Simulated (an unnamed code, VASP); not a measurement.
Two plane-wave programs on Zn4H

File INCAR:

```
SYSTEM = Zn4H
ALGO = Normal
EDIFF = 1E-7
EDIFFG = -0.04
ENCUT = 600
GGA = PE
IBRION = 2
ISIF = 3
ISMEAR = 0
LASPH = .TRUE.
LCHARG = .FALSE.
LREAL = .FALSE.
LWAVE = .FALSE.
NELM = 100
NSW = 90
PREC = Accurate
SIGMA = 0.1
```

KPOINTS

```
k-points
0
G
  4 4 4
  0 0 0
```

Contents of POSCAR:

```
Zn4H
1.0
    4.8992991300      0.0000000000      0.0000000000
    0.0000000000      4.8992991300      0.0000000000
    0.0000000000      0.0000000000      4.8992991300
Zn H
4 1
Direct
    0.2500000000      0.2500000000      0.2500000000
    0.7500000000      0.7500000000      0.2500000000
    0.7500000000      0.2500000000      0.7500000000
    0.2500000000      0.7500000000      0.7500000000
    0.0000000000      0.0000000000      0.0000000000
```

Input for the unnamed code:

```yaml
crystal:
  lattice:
    - [4.89929913, 0.0, 0.0]
    - [0.0, 4.89929913, 0.0]
    - [0.0, 0.0, 4.89929913]
  atoms:
    - { symbol: Zn, position: [0.25, 0.25, 0.25] }
    - { symbol: Zn, position: [0.75, 0.75, 0.25] }
    - { symbol: Zn, position: [0.75, 0.25, 0.75] }
    - { symbol: Zn, position: [0.25, 0.75, 0.75] }
    - { symbol: H, position: [0.0, 0.0, 0.0] }
basis:
  ecutwfc: 420
kpoints:
  mp_grid: { grid: [4, 4, 4] }
hamiltonian:
  xc: pbe
scf:
  occupations: { method: gaussian, width: 0.1 }
  lower_state_search: "off"
output:
  forces: true
  stress: true
  eigenvalues: true
relax:
  adjacent_minimum: "off"
  f_tol: 0.04
  max_steps: 70
  cell: { stress_tol: 0.4 }
```

Change from the starting cell: ordered vacancies on the anion sites of cuprite (P-43m, No. 215).

Alike in both runs: task relaxation of cell and atoms; functional PBE; k mesh 4 × 4 × 4; occupations gaussian, width 0.1 eV; no spin polarisation.

|  | VASP | unnamed code |
| --- | --- | --- |
| version | VASP 6.6.1 | unnamed code |
| potentials or method | VASP PAW PBE potentials, release 64 (Zn, H) | scalar-relativistic, plane waves, PAW |
| plane-wave cutoff (eV) | 600 | 420 |
| valence electrons in the cell | 49 | 49 |

VASP gave:

| Property | Result |
| --- | --- |
| gap on the k mesh at the Fermi level, each at its own relaxed structure (eV) | none |
| relaxed volume (Å³/atom) | 13.21 |
| relaxed cell length with the largest relative difference (Å) | 4.042 |
| energy change over the relaxation (meV/atom) | -500 |

What did the unnamed code give for the same quantities?

gap on the k mesh at the Fermi level, each at its own relaxed structure (eV): none; relaxed volume (Å³/atom): 13.20; relaxed cell length with the largest relative difference (Å): 4.041; energy change over the relaxation (meV/atom): -505.

A gap of «none» marks a metal or a gap that the smearing closes.

Caveats: the volume moved by over 15 % (VASP).

How long it took:

- unnamed code: 26 s of wall time on 1 thread of an Arm Neoverse V2, started by `dft run input.yaml --threads 1 --pin off --max-ram 2048MiB --backend cpu --events-out ev --progress --plain --runs-dir out`.

Each time is that of a single run on a shared host, so it is rough. The unnamed code's time covers its whole relaxation, of 8 steps. The unnamed code was a development build.
